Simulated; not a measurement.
Level of theory: DFT PBE, scalar-relativistic, plane waves, PAW, and for the lanthanide a 4f-in-core norm-conserving potential. All cells share a 690 eV cutoff and Γ-centred k meshes spaced at most about 0.3 Å⁻¹ (about 0.25 or finer for metals, 2π included). No spin polarisation.

Formation energies are uncorrected and refer to the elements' standard structures at the same level (H₂ as a molecule).

All energies are static (0 K, no zero-point motion). Only the structures computed here compete, so a lower one can exist. Kohn–Sham gaps at this level usually fall short of measured ones. With hydrogen, zero-point motion can shift formation energies by some tens of meV/atom.

A search for LiTbH4 gave 7 distinct relaxed structures. Coordination counts H atoms around Li and Tb (those within 1.25 times the shortest such distance or 1.15 times the sum of covalent radii, 1.27 where that leaves under three; a plus sign parts nearer from farther groups; the shortest distance is added where it exceeds 1.18 times the sum of covalent radii). Cells relaxed within their symmetry can be saddle points.

Q: Which structure of LiTbH4 came out lowest?

A: The one with space group P1 (No. 1), reached from: a relaxed cell, shaken at random and relaxed again. It has a = 3.432 Å, b = 3.438 Å, c = 10.214 Å, α = 89.2°, β = 89.9°, γ = 90.0°, 10.0 Å³/atom, a gap of 2.51 eV on the mesh. Li on its first site has 5 H at 2.01–2.14 Å, 1 H at 2.29 Å, 1 H at 2.45 Å, 1 H at 2.58 Å, 1 H at 2.72 Å, 1 H at 2.99 Å, 6 Tb at 3.31–3.64 Å and 4 Li at 3.43–3.44 Å; around Li on its second site lie 7 H at 1.98–2.32 Å, 2 H at 2.72–2.75 Å, 1 H at 3.00 Å, 6 Tb at 3.32–3.58 Å and 4 Li at 3.43–3.44 Å; around Tb on its first site lie 5 H at 2.09–2.14 Å, 4 H at 2.51 Å, 1 H at 2.96 Å, 6 Li at 3.31–3.58 Å and 4 Tb at 3.43–3.44 Å; H on its first site has 1 Tb at 2.14 Å, 2 Li at 2.28–2.32 Å and 4 H at 2.36–2.61 Å; 8 more sites not described. Its energy over the elements is −0.398 eV/atom. Whether it is stable depends on the other phases of the system, which aren't compared here. An observed structure of this formula, if there is one, may be missing.

```cif
data_structure
_symmetry_space_group_name_H-M 'P1'
_symmetry_Int_Tables_number 1
_cell_length_a 3.4325
_cell_length_b 3.4384
_cell_length_c 10.2141
_cell_angle_alpha 89.247
_cell_angle_beta 89.884
_cell_angle_gamma 89.996
_cell_volume 120.54
loop_
_atom_site_label
_atom_site_type_symbol
_atom_site_symmetry_multiplicity
_atom_site_Wyckoff_symbol
_atom_site_fract_x
_atom_site_fract_y
_atom_site_fract_z
_atom_site_occupancy
Li1 Li 1 a 0.51708 0.94603 0.96803 1
Li2 Li 1 a 0.49520 0.96460 0.46766 1
Tb1 Tb 1 a 0.00207 0.41085 0.19830 1
Tb2 Tb 1 a 0.99682 0.41567 0.69907 1
H1 H 1 a 0.00356 0.37383 0.40799 1
H2 H 1 a 0.98542 0.38981 0.90882 1
H3 H 1 a 0.00474 0.91505 0.08201 1
H4 H 1 a 0.99697 0.91882 0.58280 1
H5 H 1 a 0.50163 0.90817 0.26021 1
H6 H 1 a 0.49647 0.91294 0.76093 1
H7 H 1 a 0.50197 0.41865 0.08184 1
H8 H 1 a 0.49805 0.42559 0.58234 1
```

Q: How much higher is the F-43m structure with 8.8 Å³/atom and coordination Li 12 from 2.5 Å, Tb 12 (reached from: TbCu4Au type (F-43m))?

A: 0.66 eV/atom. Its gap on the mesh is 0.64 eV.

Q: How much higher is the Cmmm structure with 8.4 Å³/atom and coordination Li 4+4, Tb 2+4 (reached from: LaAlNi4 type (Cmmm))?

A: 159 meV/atom. It has no gap on its mesh.

Some candidate types were left out of the draw beforehand, so a known form may be missing.

The lanthanide is trivalent by construction, without f bands, f moments or other valences. The reference runs of the other elements, and any phases without the lanthanide, used 420 eV, which shifts energies against them by under 10 meV/atom. The lanthanide's reference is the lowest of its hcp, dhcp and fcc cells.
